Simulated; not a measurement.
## FeO2: the effect of functional

FeO2, a sheet with vacuum:

```
Fe O
1.0
     3.58437    0.00000    0.00000
     0.00000    3.58437    0.00000
     0.00000    0.00000   23.80000
Fe O
1 2
Direct
  0.00000 0.00000 0.29412
  0.50000 0.00000 0.29412
  0.00000 0.50000 0.29412
```

The cell was built by a generator and needn't be a form met in nature.

Alike in all runs:

```yaml
Program: an electronic-structure code
Task: single point
Potentials_or_basis: all-electron LAPW, scalar-relativistic
Basis_error_allowed: 0.002 eV/atom
k_mesh: 8 × 8 × 1
Occupations: fermi-dirac, width 0.05 eV
Spin: collinear spin, ferromagnetic start
Starting_moments: "[3.0, 0.0, 0.0] μB"
```

```tsv
functional	cutoff	moment (μB)	work function (eV)
PBE	478 eV (chosen from the basis error)	4.15	5.33
LDA	477 eV (chosen from the basis error)	?	?
PBEsol	478 eV (chosen from the basis error)	4.15	5.43
```

Question: What does the run with functional LDA give?

Answer: Moment 1.16 μB; work function 6.27 eV.

Caveats: only a ferromagnetic start was run, and an antiferromagnetic order may lie lower in energy.

Wall time of the runs with 3 atoms in the input: PBE single point, 48 s; LDA single point, 89 s; PBEsol single point, 3 min. They ran on 4 threads of AMD EPYC 7R43 (Zen 3). Each time covers all that its run computed. The hosts were shared, and the program was a development build.
